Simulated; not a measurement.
How far is this MgZnO2 from the hull?

Theory: DFT PBE, scalar-relativistic, plane waves, PAW. All cells share a 420 eV cutoff and Γ-centred k meshes spaced at most about 0.3 Å⁻¹ (2π included). No spin polarisation.

Formation energies are uncorrected and refer to the elements' standard structures at the same level (O₂ as a molecule).

All energies are static (0 K, no zero-point motion).

The competitors are the elements and 18 reference phases of this chemical system (from databases or known types, among them Mg15Zn, Mg2Zn, Mg2Zn11, Mg2ZnO3, Mg3Zn, Mg3ZnO4, Mg5Zn, MgO), relaxed at the same level; some compounds that the Crystallography Open Database lists (Mg21Zn25, Mg4Zn7) aren't among them, so the margin is a lower bound.

The candidate was reached from: Mg and Zn ordered on zinc blende sites.

```cif
data_structure
_symmetry_space_group_name_H-M 'P-4m2'
_symmetry_Int_Tables_number 115
_cell_length_a 3.2812
_cell_length_b 3.2812
_cell_length_c 4.5496
_cell_angle_alpha 90.000
_cell_angle_beta 90.000
_cell_angle_gamma 90.000
_cell_volume 48.98
loop_
_atom_site_label
_atom_site_type_symbol
_atom_site_symmetry_multiplicity
_atom_site_Wyckoff_symbol
_atom_site_fract_x
_atom_site_fract_y
_atom_site_fract_z
_atom_site_occupancy
Mg1 Mg 1 c 0.50000 0.50000 0.50000 1
Zn1 Zn 1 a 0.00000 0.00000 0.00000 1
O1 O 2 g 0.50000 0.00000 0.25394 1
```

Task: Where does it stand against these competitors?

Result: Not stable. Its formation energy is -2.013 eV/atom. The lowest competing mixture at this composition is this:

```tsv
phase	space group	source	share of atoms	ΔE_f (eV/atom)
MgO	Fm-3m (No. 225)	Materials Project	0.5000	-2.685
ZnO	P6_3mc (No. 186)	Materials Project	0.5000	-1.424
```

The mixture lies at -2.054 eV/atom, and the candidate lies at least 41 meV/atom above it. The candidate matches no cell in the subsets of the Crystallography Open Database and the Materials Project at hand. Checks: no imaginary mode on a 2×2×2 q mesh.
